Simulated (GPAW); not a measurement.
Runs of GPAW 26.7.0 on MgC2. Symmetry: Fm-3m, No. 225, cubic system. The conventional cell has a = 5.102 Å, b = 5.102 Å, c = 5.102 Å, α = 90.00°, β = 90.00°, γ = 90.00°. Mg (site symmetry m-3m) is surrounded by 8 C at 2.21 Å. Around C (site symmetry -43m) lie 4 Mg at 2.21 Å. The cell was built by a generator and needn't be a form met in nature.

```tsv
level	exact-exchange share	gap on the mesh (eV)
PBE0	0.25	(b)
PBEh(alpha)	0.1	(a)
PBEh(alpha)	0.5	3.42
PBEh(alpha)	0.35	2.75
PBEh(alpha)	0.2	2.07
```

Alike in all rows: task single point; potentials or basis GPAW PAW data sets (gpaw-data 1.2.1), pw; no spin polarisation; cell as given; k mesh 3 × 3 × 3; cutoff (eV) 600; smearing fermi-dirac 0.05 eV; the mesh is coarse, so values aren't converged.

Task: Estimate the missing entries.

Result: (a) 1.62; (b) 2.29.

Caveats: all runs use coarse meshes; exact exchange converges slowly with the k mesh, and this mesh is small; an odd mesh through Γ misses points on the zone boundary, where band edges often lie.

Wall-clock times with 3 atoms in the input: PBEh(alpha) single point (4 runs), 1.9 to 2.3 min each; PBE0 single point, 2.3 min. They ran on 4 MPI ranks of Intel Xeon Platinum 8375C (Ice Lake). Each time covers all that its run computed. The hosts were shared with other jobs.
